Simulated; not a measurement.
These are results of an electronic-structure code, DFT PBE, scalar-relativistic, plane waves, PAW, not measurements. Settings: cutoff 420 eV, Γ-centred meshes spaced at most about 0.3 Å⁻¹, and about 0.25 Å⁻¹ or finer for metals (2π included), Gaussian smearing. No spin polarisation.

All energies are static (0 K, no zero-point motion).

Compare these two cells of MgTi2N3, each relaxed at this level.

A.

```yaml
crystal:
  lattice:
    - [3.00990, 0.00000, 0.00000]
    - [-1.50495, 2.60665, 0.00000]
    - [0.00000, 0.00000, 7.49025]
  atoms:
    - { symbol: Mg, position: [0.00000, 0.00000, 0.50000] }
    - { symbol: Ti, position: [0.33333, 0.66667, 0.16607] }
    - { symbol: Ti, position: [0.66667, 0.33333, 0.83393] }
    - { symbol: N, position: [0.33333, 0.66667, 0.68088] }
    - { symbol: N, position: [0.66667, 0.33333, 0.31912] }
    - { symbol: N, position: [0.00000, 0.00000, 0.00000] }
```

B.

```yaml
crystal:
  lattice:
    - [-1.50464, 2.12237, 4.55428]
    - [1.50464, -2.12237, 4.55428]
    - [1.50464, 2.12237, -4.55428]
  atoms:
    - { symbol: Mg, position: [0.00000, 0.00000, 0.00000] }
    - { symbol: Ti, position: [0.66481, 0.66481, 0.00000] }
    - { symbol: Ti, position: [0.33519, 0.33519, 0.00000] }
    - { symbol: N, position: [0.82687, 0.32687, 0.50000] }
    - { symbol: N, position: [0.50000, 0.00000, 0.50000] }
    - { symbol: N, position: [0.17313, 0.67313, 0.50000] }
```

Task: Which arrangement of the elements on these sites is preferred, and by what margin?

Result: A is lower, by 8 meV/atom. The two share one framework of sites and differ in which element sits where. A has Mg and Ti ordered on rock salt sites, space group P-3m1 (No. 164), 9.8 Å³/atom and no gap on its mesh; B has Mg and Ti ordered on rock salt sites, space group Immm (No. 71), 9.7 Å³/atom and no gap. Counting N atoms around Mg and Ti (those within 1.25 times the shortest such distance or 1.15 times the sum of covalent radii, 1.27 where that leaves under three), A and B both have Mg 6, Ti 6. Both come from invented guesses.

For metals, differences of a few meV/atom aren't resolved. A magnetic state wasn't ruled out in cells without spin, among them P-3m1, Immm. Cells relaxed within their symmetry can be saddle points.
